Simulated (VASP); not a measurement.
# GeSe: self-consistent run

GeSe, molecule in box, 2 atoms in the cell. RevPBE; PAW potentials Ge_d, Se (PBE set).

The cell is changed on purpose: last atom moved by 0.05 Å along z.

What the run is for: forces.

## Input

INCAR:
```
GGA = RE
ISMEAR = 0
SIGMA = 0.03
LWAVE = F
LCHARG = F
ISIF = 0
PREC = Accurate
LASPH = T
LREAL = F
ALGO = Normal
EDIFF = 1E-8
NELM = 120
GGA_COMPAT = F
ENCUT = 560
EFERMI = MIDGAP
NELMDL = -8
NBANDS = 30
ADDGRID = F
```

KPOINTS:
```
k-points
0
Gamma
  1 1 1
```

POSCAR:
```
GeSe
1.0
    9.0000000000      0.0000000000      0.0000000000
    0.0000000000      9.0000000000      0.0000000000
    0.0000000000      0.0000000000     12.0000000000
Ge Se
1 1
Direct
    0.5014444400      0.5023333300      0.4138904600
    0.5014444400      0.5023333300      0.5959428800
```

Commands:
```
cat potpaw_PBE.64/Ge_d/POTCAR potpaw_PBE.64/Se/POTCAR > POTCAR
mpirun -np 1 vasp_gam > vasp.out
```

## Result

- Gap on the mesh (eV): 3.237
- Fermi level (eV): -4.369

Levels at the zone centre (eV from the valence top there):

| 1 | 2 | 3 |
|---|---|---|
| 0.000 | 0.000 | 3.237 |

The largest force is 0.379 eV/A.

VASP 6.6.1 took 104 s on 1 core (Intel Xeon Platinum 8488C (Sapphire Rapids)), a shared host.
